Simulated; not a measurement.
Computed with an electronic-structure code, DFT PBE, scalar-relativistic, plane waves, PAW. All cells share a 420 eV cutoff and Γ-centred k meshes spaced about 0.3 Å⁻¹ or finer (0.25 for metals, 2π included). These runs have no spin polarisation.

These are static total energies at zero pressure.

Compare these two cells of Ta2Ge5Mo, each relaxed at this level.

A.

```
Ta Ge Mo
1.0
     3.52262    0.00000    0.00000
     0.00000    5.83909    3.44426
     0.00000   -5.83909    3.44426
Ta Ge Mo
2 5 1
Direct
  0.50000 0.99732 0.53725
  0.50000 0.53725 0.99732
  0.00000 0.98465 0.21875
  0.00000 0.65688 0.32980
  0.00000 0.21875 0.98465
  0.00000 0.32980 0.65688
  0.00000 0.77670 0.77670
  0.50000 0.49865 0.49865
```

B.

```
Ta Ge Mo
1.0
     3.34999    0.00000    0.00000
     0.00000    3.34999    0.00000
     0.00000    0.00000   11.54180
Ta Ge Mo
2 5 1
Direct
  0.50000 0.50000 0.36871
  0.50000 0.50000 0.63130
  0.00000 0.00000 0.24568
  0.00000 0.00000 0.75432
  0.50000 0.50000 0.88306
  0.50000 0.50000 0.11694
  0.00000 0.00000 0.50000
  0.00000 0.00000 0.00000
```

Question: Which form is favoured at zero pressure, and by what margin per atom?

Answer: B is lower, by 273 meV/atom. A has space group Amm2 (No. 38), 17.7 Å³/atom and no gap on its mesh; B has space group P4/mmm (No. 123), 16.2 Å³/atom and no gap. Counting Ge atoms around Mo and Ta (those within 1.25 times the shortest such distance or 1.15 times the sum of covalent radii, 1.27 where that leaves under three; a plus sign parts nearer from farther groups), A has Ta 6+4, Mo 6 and B has Ta 9, Mo 10. A holds Ge–Ge nets (shortest 2.62 Å); in B the shortest Ge–Ge distance is 2.70 Å, near bonding range too. The denser one is the lower, and pressure would at first widen the difference. In A, around Ta lie 6 Ge at 2.66–2.76 Å, 4 Ge at 3.19–3.21 Å, 1 Mo at 3.26 Å, 4 Ta at 3.48–3.52 Å and 1 Mo at 3.53 Å; Ge on a site of symmetry m is surrounded by 4 Ge at 2.62–2.75 Å, 2 Ta at 2.76 Å and 2 Ta at 3.19 Å; around Mo lie 6 Ge at 2.60 Å, 2 Ta at 3.26 Å, 2 Mo at 3.52 Å, 4 Ge at 3.53 Å and 2 Ta at 3.53 Å; 2 more sites not described. In B, Ta has 9 Ge at 2.76–2.91 Å, 1 Ta at 3.03 Å and 4 Ta at 3.35 Å; around Ge on a site of symmetry 4mm lie 4 Ta at 2.76 Å, 5 Ge at 2.80–2.94 Å, 1 Mo at 2.84 Å and 4 Ge at 3.35 Å; Mo has 10 Ge at 2.73–2.84 Å and 4 Mo at 3.35 Å; 2 more sites not described. Both come from trial cells of a structure search.

These runs have no spin–orbit coupling, which can matter for Ta. Trial moments fell under 0.15 μB along the way in Amm2 and P4/mmm; another start might hold them. With atoms moved at random, B came back. A had no clear such test and can be a saddle point.

Wall time of the runs, where recorded: PBE single point (2 runs, 8 atoms), 47 to 95 s each on one thread; PBE cell relaxation (2 runs, 8 atoms), 2.9 to 6.2 min each on one thread; PBE phonon run, 23 min on 3 threads. They ran on Intel Xeon Platinum 8259CL (Skylake/Cascade Lake). Launch command of the longest: `dft run input.yaml --threads 3 --pin off --max-ram 7680MiB --backend cpu --events-out ev --progress --plain --runs-dir out`. The times give a sense of scale, and aren't a controlled comparison. The hosts were shared with other jobs. The program was a development build.
